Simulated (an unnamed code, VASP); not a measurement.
# One calculation of GeH, two programs

```
Ge H
1.0
     4.01182    0.00000    0.00000
    -2.00591    3.47434    0.00000
     0.00000    0.00000   31.37160
Ge H
2 2
Direct
  0.33333 0.66667 0.33046
  0.66667 0.33333 0.30706
  0.33333 0.66667 0.37938
  0.66667 0.33333 0.25814
```

Alike in both runs: task single point; functional PBE; k mesh 6 × 6 × 1; occupations fermi-dirac, width 0.02 eV; non-collinear spin, spin-orbit coupling.

|  | VASP | unnamed code |
| --- | --- | --- |
| version | VASP 6.6.1 | unnamed code |
| potentials or method | VASP PAW PBE potentials, release 64 (Ge_d, H) | plane waves, PAW |
| plane-wave cutoff (eV) | 520 | 420 |
| valence electrons in the cell | 30 | 30 |

The unnamed code gave:

* gap on the k mesh at the Fermi level (eV): 1.12
* net moment per atom (μB): 0.00

Problem. Which values does VASP return?

Solution. gap on the k mesh at the Fermi level (eV): 1.13; net moment per atom (μB): 0.00.

The unnamed code warned: «optics_gap_not_shown_off_mesh».

How long it took:

|  | VASP | unnamed code |
| --- | --- | --- |
| wall time | not given | 47 s |
| run on | 1 core | 4 threads |
| processor | AMD EPYC 9R45 (Zen 5) | Arm Neoverse V1 |
| launch command | `mpirun -np 1 vasp_ncl > vasp.out` | `dft run input.yaml --threads 4 --pin off --max-ram 5529MiB --backend cpu --events-out ev --progress --plain --runs-dir out` |

Each run was timed once on a shared host, so it is rough. A run may also have computed things that aren't shown. The unnamed code was a development build. These times show the scale of the cost.
